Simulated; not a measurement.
The calculation used DFT PBE, scalar-relativistic, plane waves, PAW. All cells share a 420 eV cutoff and Γ-centred k meshes spaced at most about 0.3 Å⁻¹ (about 0.25 or finer for metals, 2π included). No spin polarisation.

Temperature and zero-point effects are left out.

Two forms of Si4Cl were relaxed alike.

A.

```yaml
crystal:
  lattice:
    - [3.74788, -4.89066, 0.00000]
    - [3.74788, 4.89066, 0.00000]
    - [0.00000, 0.00000, 3.31190]
  atoms:
    - { symbol: Si, position: [0.32089, 0.32089, 0.00000] }
    - { symbol: Si, position: [0.36402, 0.63598, 0.50000] }
    - { symbol: Si, position: [0.63598, 0.36402, 0.50000] }
    - { symbol: Si, position: [0.67911, 0.67911, 0.00000] }
    - { symbol: Cl, position: [0.00000, 0.00000, 0.00000] }
```

B.

```yaml
crystal:
  lattice:
    - [-2.35531, 2.35531, 5.15605]
    - [2.35531, -2.35531, 5.15605]
    - [2.35531, 2.35531, -5.15605]
  atoms:
    - { symbol: Si, position: [0.37619, 0.37619, 0.00000] }
    - { symbol: Si, position: [0.62381, 0.62381, 0.00000] }
    - { symbol: Si, position: [0.50000, 0.00000, 0.50000] }
    - { symbol: Si, position: [0.00000, 0.50000, 0.50000] }
    - { symbol: Cl, position: [0.00000, 0.00000, 0.00000] }
```

Question: Which is lower in energy, and by how much?

Answer: A is lower, by 228 meV/atom. A has space group Cmmm (No. 65), 24.3 Å³/atom and no gap on its mesh; B has space group I4/mmm (No. 139), 22.9 Å³/atom and no gap. Counting Si atoms around Cl (those within 1.25 times the shortest such distance or 1.15 times the sum of covalent radii), A has Cl 2 and B has Cl 4. A holds Si–Si chains (shortest 2.51 Å); in B the shortest Si–Si distance is 2.55 Å, near bonding range too. Even the lower one lies +0.42 eV/atom against the reference forms of the elements (uncorrected), so neither is stable at this level. Both come from invented guesses. Shaken at random and relaxed again, B falls into a cell with space group P-1 (No. 2), 0.58 eV/atom lower and the lowest form computed, so it is a saddle point or a shallow minimum.

No dispersion correction is applied, so the spacing and binding between layers, chains or molecules are poorly described (Cmmm, I4/mmm), and this can change margins and order among such cells. Cells without such a test can be saddle points. Some candidate types were left out of the draw beforehand, so a known form may be missing.
